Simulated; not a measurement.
All cells: G0W0@PBE, full frequency by contour deformation, all-electron datasets in plane waves (scalar-relativistic, Gaussian nuclei); response cutoff 200 eV, empty bands to 200 eV, primitive cells on a 4×4×4 mesh, no spin-orbit coupling. Band edges are those of the mesh. The mesh is coarse, the sums aren't at the basis limit and many cells are compressed or hypothetical, so the values aren't those of the ambient crystals.

Question: Which cell has the G0W0 correction to the gap between the Kohn-Sham band edges equal to 0.58 eV?
A. ZrO₂ (Fm-3m), 3 atoms, 10.1 Å³ an atom
B. BAs (F-43m), 2 atoms, 13.3 Å³ an atom
C. CaS (Fm-3m), 2 atoms, 20.7 Å³ an atom

Answer: B. The others: ZrO2 1.53 eV, CaS 1.67 eV.

Model cells at fixed atoms, which needn't be the relaxed known crystals. The mesh overscreens BAs strongly, which shrinks the G0W0 correction.
